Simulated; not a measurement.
## K2CaC2O6 — 39K nuclear quadrupole resonance

Cell: a structure deposited in the COD, ions relaxed with PBE at fixed cell.

```cif
data_K2CaC2O6
_symmetry_space_group_name_H-M 'R-3m:H'
_symmetry_Int_Tables_number 166
_cell_length_a 5.3822
_cell_length_b 5.3822
_cell_length_c 18.1560
_cell_angle_alpha 90.000
_cell_angle_beta 90.000
_cell_angle_gamma 120.000
loop_
_atom_site_label
_atom_site_type_symbol
_atom_site_symmetry_multiplicity
_atom_site_Wyckoff_symbol
_atom_site_fract_x
_atom_site_fract_y
_atom_site_fract_z
K K 6 c 0.0000 0.0000 0.2094
Ca Ca 3 a 0.0000 0.0000 0.0000
C C 6 c 0.0000 0.0000 0.5879
O O 18 h 0.1390 0.8610 0.5873
```

One atom of each set is listed; the run and its k-mesh use a cell of 11 atoms with edges of 6.80, 6.80, 6.80 Å.

Level of theory: DFT, r2SCAN, plane waves and PAW (field gradients read without the response of the frozen cores, which leaves them typically 4 to 6 % off), scalar-relativistic, 500 eV cutoff, Γ-centred 5×5×5 k-points, Fermi–Dirac smearing 0.02 eV.

39K: I = 3/2, Q = 60.30 mb (year-2017 value). Static lattice, zero field.

Q: At which frequencies do the 39K NQR lines lie?

A: For I = 3/2 there is one line, ν = (|C_Q|/2)(1 + η²/3)^½.

```tsv
site	atoms	V_zz (10²¹ V/m²)	C_Q (MHz)	η	line frequencies (MHz)
K	2	2.26	3.29	0.00	1.65
```

Q: And for ⁴¹K (I = 3/2, Q = 73.40 mb) on K?

A: C_Q scales with Q to 4.01 MHz, with lines at 2.00 MHz.

An axis of threefold or higher order runs through K, so V_zz lies along it and η is zero.

The largest force is 0.5 eV/Å, so the atoms aren't at the calculated equilibrium and relaxing them would move these values.

The run behind this (11 atoms in its input) took 12 s (wall time) on one thread of Intel Xeon 6975P-C (Granite Rapids), with a peak memory of 1 GiB. The command was `dft run input.yaml --threads 1 --pin off --max-ram 3072MiB --backend cpu --events-out ev --progress --plain --runs-dir out`. The host was shared with other jobs. The program was a development build.
